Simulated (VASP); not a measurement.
# Pd: equation of state

Pd, P6_3/mmc (no. 194), 2 atoms in the cell. LDA; PAW potentials Pd (LDA set).

What the run is for: equation of state; Volumes (times the given one): 0.91, 0.94, 0.97, 1, 1.03, 1.06, 1.09.

## Input

INCAR:
```
SYSTEM = Pd
ALGO     = Normal         ! electronic algorithm
EDIFF    = 1E-7           ! SCF threshold, eV
ENCUT    = 650            ! plane-wave cutoff, eV
GGA      = CA             ! functional
GGA_COMPAT= .FALSE.      
ISIF     = 2              ! what is computed and relaxed
ISMEAR   = 2              ! smearing method
LASPH    = .TRUE.         ! aspherical terms in the spheres
LCHARG   = .FALSE.        ! write CHGCAR
LREAL    = .FALSE.        ! projectors in reciprocal space
LWAVE    = .FALSE.        ! write WAVECAR
NELM     = 120            ! most SCF steps
NSW      = 0              ! ionic steps
PREC     = Accurate       ! precision mode
SIGMA    = 0.05           ! smearing width, eV
```

KPOINTS:
```
Automatic mesh
0
Gamma
  21 21 11
  0 0 0
```

POSCAR.step1:
```
Pd
1.0
    2.6975164816      0.0000000000      0.0000000000
   -1.3487582408      2.3361178002      0.0000000000
    0.0000000000      0.0000000000      4.4856385209
Pd
2
Direct
    0.3333333333      0.6666666667      0.2500000000
    0.6666666667      0.3333333333      0.7500000000
```

POSCAR.step2:
```
Pd
1.0
    2.7268396102      0.0000000000      0.0000000000
   -1.3634198051      2.3615123745      0.0000000000
    0.0000000000      0.0000000000      4.5343992815
Pd
2
Direct
    0.3333333333      0.6666666667      0.2500000000
    0.6666666667      0.3333333333      0.7500000000
```

POSCAR.step3:
```
Pd
1.0
    2.7555452945      0.0000000000      0.0000000000
   -1.3777726473      2.3863722263      0.0000000000
    0.0000000000      0.0000000000      4.5821333081
Pd
2
Direct
    0.3333333333      0.6666666667      0.2500000000
    0.6666666667      0.3333333333      0.7500000000
```

POSCAR.step4:
```
Pd
1.0
    2.7836650458      0.0000000000      0.0000000000
   -1.3918325229      2.4107246453      0.0000000000
    0.0000000000      0.0000000000      4.6288930000
Pd
2
Direct
    0.3333333333      0.6666666667      0.2500000000
    0.6666666667      0.3333333333      0.7500000000
```

POSCAR.step5:
```
Pd
1.0
    2.8112278784      0.0000000000      0.0000000000
   -1.4056139392      2.4345947585      0.0000000000
    0.0000000000      0.0000000000      4.6747266045
Pd
2
Direct
    0.3333333333      0.6666666667      0.2500000000
    0.6666666667      0.3333333333      0.7500000000
```

POSCAR.step6:
```
Pd
1.0
    2.8382605740      0.0000000000      0.0000000000
   -1.4191302870      2.4580057597      0.0000000000
    0.0000000000      0.0000000000      4.7196786564
Pd
2
Direct
    0.3333333333      0.6666666667      0.2500000000
    0.6666666667      0.3333333333      0.7500000000
```

POSCAR.step7:
```
Pd
1.0
    2.8647879113      0.0000000000      0.0000000000
   -1.4323939557      2.4809791077      0.0000000000
    0.0000000000      0.0000000000      4.7637903595
Pd
2
Direct
    0.3333333333      0.6666666667      0.2500000000
    0.6666666667      0.3333333333      0.7500000000
```

Commands (each step's output is kept before the next begins):
```
cat potpaw_LDA.64/Pd/POTCAR > POTCAR
cp POSCAR.step1 POSCAR
mpirun -np 1 vasp_std > vasp.out
cp POSCAR.step2 POSCAR
mpirun -np 1 vasp_std > vasp.out
cp POSCAR.step3 POSCAR
mpirun -np 1 vasp_std > vasp.out
cp POSCAR.step4 POSCAR
mpirun -np 1 vasp_std > vasp.out
cp POSCAR.step5 POSCAR
mpirun -np 1 vasp_std > vasp.out
cp POSCAR.step6 POSCAR
mpirun -np 1 vasp_std > vasp.out
cp POSCAR.step7 POSCAR
mpirun -np 1 vasp_std > vasp.out
```

## Result

- Equilibrium volume (A^3/atom): 14.223
- Bulk modulus (GPa): 224.7
- Pressure derivative of the modulus: 5.5
- Volume at zero printed pressure (A^3/atom): 14.220

Energy over volume:

| Volume (A^3/atom) | Energy (eV/atom) | Pressure (GPa) |
|---|---|---|
| 14.1336 | -6.45458 | 1.39 |
| 14.5996 | -6.44838 | -5.51 |
| 15.0655 | -6.42409 | -11.08 |
| 15.5314 | -6.38522 | -15.56 |
| 15.9974 | -6.33467 | -19.15 |
| 16.4633 | -6.27476 | -22.01 |
| 16.9293 | -6.20743 | -24.26 |

Limits: Every volume keeps the cell's shape and the atoms' fractional positions, so the modulus is that of a clamped cell, stiffer than the relaxed one, above all in layered crystals.

VASP 6.6.1 took 597 s on 1 core (Intel Xeon Platinum 8259CL @ 2.50GHz (Skylake/Cascade Lake)), a shared host.
